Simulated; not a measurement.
Method: DFT PBE, scalar-relativistic, plane waves, PAW. Settings: cutoff 420 eV, Γ-centred meshes spaced at most about 0.3 Å⁻¹, and about 0.25 Å⁻¹ or finer for metals (2π included), Gaussian smearing. Spin is collinear in cells that carry moments; the others ran without spin or lost their moments.

Each guess is relaxed in cell and atoms at zero pressure, on a coarse mesh first where it starts far from rest and then on a converged one. The steps can't lower the symmetry of the start, but it can rise. Energies are static (0 K, no zero-point motion).

Two unrelaxed guesses for YbAuS3:

A. (collinear spin from parallel moments)

```yaml
crystal:
  lattice:
    - [5.03304, 0.00000, 0.00000]
    - [0.00000, 5.03304, 0.00000]
    - [0.00000, 0.00000, 5.03304]
  atoms:
    - { symbol: Yb, position: [0.50000, 0.50000, 0.50000] }
    - { symbol: S, position: [0.00000, 0.50000, 0.50000] }
    - { symbol: S, position: [0.50000, 0.00000, 0.50000] }
    - { symbol: S, position: [0.50000, 0.50000, 0.00000] }
    - { symbol: Au, position: [0.00000, 0.00000, 0.00000] }
```

B. (collinear spin from parallel moments)

```yaml
crystal:
  lattice:
    - [4.40782, 0.00000, 0.00000]
    - [0.00000, 4.40782, 0.00000]
    - [0.00000, 0.00000, 5.86502]
  atoms:
    - { symbol: Yb, position: [0.50000, 0.50000, 0.69954] }
    - { symbol: S, position: [0.50000, 0.00000, 0.19547] }
    - { symbol: S, position: [0.00000, 0.50000, 0.19547] }
    - { symbol: S, position: [0.00000, 0.00000, 0.54903] }
    - { symbol: Au, position: [0.00000, 0.00000, 0.96870] }
```

Question: Which guess leads to the lower structure, and by how much?

Answer: B ends lower, by 0.79 eV/atom. A: Pm-3m at 25.5 Å³/atom → Pm-3m (cubic perovskite type) at 26.9 Å³/atom; B: P4mm at 22.8 Å³/atom → P4mm at 21.3 Å³/atom. Counting S atoms around Au and Yb (those within 1.25 times the shortest such distance or 1.15 times the sum of covalent radii; a plus sign parts nearer from farther groups; the shortest distance is added where it is long for a bond), the end of A has Yb 6, Au 12 from 3.6 Å and the end of B has Yb 8, Au 1+4. End of A. Conventional cell: a = 5.126 Å. Yb is surrounded by 6 S at 2.56 Å; Au has 12 S at 3.62 Å (long contacts); S has 2 Yb at 2.56 Å, 4 Au at 3.62 Å and 8 S at 3.62 Å. End of B. Conventional cell: a = 3.804 Å, c = 7.351 Å. Around Yb lie 8 S at 2.84–2.85 Å; around S on a site of symmetry 2mm lie 4 S at 2.69 Å, 2 Au at 2.77 Å and 2 Yb at 2.85 Å; Au is surrounded by 1 S at 2.31 Å and 4 S at 2.77 Å; 1 more site not described.

Ends held by symmetry can be saddle points. These runs have no spin–orbit coupling, which can matter for Au. In such compounds of Yb a zero gap at this level may well be an artefact, since no Hubbard U is applied. In P4mm an odd number of electrons in the primitive cell allows no gap without spin; a larger cell or a magnetic state could open one. The magnetic state reached may not be the lowest. Some types were kept out of the candidates beforehand, so the set may lack a known form.
